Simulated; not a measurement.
# TiGa: the cost of one run

All numbers are computed with an electronic-structure code, driven from Python. Level of theory: DFT PBEsol, all-electron LAPW.

### Step 1. The system

Symmetry: P4/mmm, No. 123, tetragonal system. Conventional cell: a = 2.796 Å, b = 2.796 Å, c = 3.953 Å, α = 90.00°, β = 90.00°, γ = 90.00°. Around Ti (site symmetry 4/mmm) lie 8 Ga at 2.80 Å and 4 Ti at 2.80 Å. Ga (site symmetry 4/mmm) is surrounded by 8 Ti at 2.80 Å and 4 Ga at 2.80 Å.

The script holds or builds the structure itself.

### Step 2. The code

eos_lapw_tiga.py reads:

```python
# -*- coding: utf-8 -*-
'''E(V) of TiGa on LAPW.'''

import logging
import sys
import warnings

import dft
from ase.eos import EquationOfState
from ase.units import GPa
import numpy as np

logging.basicConfig(stream=sys.stdout, format='%(name)s: %(message)s')
log = logging.getLogger('run')
log.setLevel(logging.INFO)

VECTORS = np.array([
    [2.795961, 0.0, 0.0],
    [0.0, 2.795961, 0.0],
    [0.0, 0.0, 3.952888],
])
SITES = [
    ('Ti', [0.5, 0.5, 0.5]),
    ('Ga', [0.0, 0.0, 0.0]),
]


def on_lattice(cell):
    crystal = dft.Crystal(lattice=dft.Lattice.of(cell))
    for symbol, position in SITES:
        crystal = crystal.atom(symbol, position)
    return crystal


def main():
    warnings.simplefilter('ignore', dft.DeckWarning)

    volumes, energies = [], []
    for scale in np.linspace(0.92, 1.08, 5):
        cell = VECTORS * scale ** (1 / 3)
        setup = (
            on_lattice(cell).calculation()
            .functional('pbesol')
            .occupations('Fermi-Dirac', width=0.1)
            .kpoints(10, 10, 7)
            .pseudopotentials('all_electron', lapw=True, basis_error=0.001)
        )
        r = setup.run(threads=1).report
        volumes.append(abs(np.linalg.det(cell)) / len(SITES))
        energies.append(r['free_energy_ev'] / len(SITES))
        log.info(f'{scale:.3f} {volumes[-1]:9.4f} A^3/atom {energies[-1]:16.5f} eV/atom  (estimated basis error {1000 * r["lapw_basis_errors"]["total_ev_per_atom"]:.2f} meV/atom)')
    v0, e0, bulk = EquationOfState(volumes, energies, eos='birchmurnaghan').fit()
    log.info(f'V0 = {v0:.4f} A^3/atom, B0 = {bulk / GPa:.1f} GPa')


if __name__ == '__main__':
    main()
```

### Step 3. The input behind the calls

The package turns the script's settings into the engine's input (first run):

```yaml
crystal:
  lattice:
    - [2.719320427143699, 0.0, 0.0]
    - [0.0, 2.719320427143699, 0.0]
    - [0.0, 0.0, 3.8445347000946013]
  atoms:
    - { symbol: Ti, position: [0.5, 0.5, 0.5] }
    - { symbol: Ga, position: [0.0, 0.0, 0.0] }
kpoints:
  mp_grid:
    grid: [10, 10, 7]
hamiltonian:
  xc: pbesol
  pseudopotentials:
    kind: all_electron
    lapw:
      basis_error: 0.001
scf:
  occupations:
    method: fermi_dirac
    width: 0.1
```

### Step 4. Launch

On the command line:

```sh
> python eos_lapw_tiga.py
```

Q: Estimate wall time and peak memory on 1 thread of Arm Neoverse V2, shared host.

About 65 s, with a peak of 0.47 GiB.
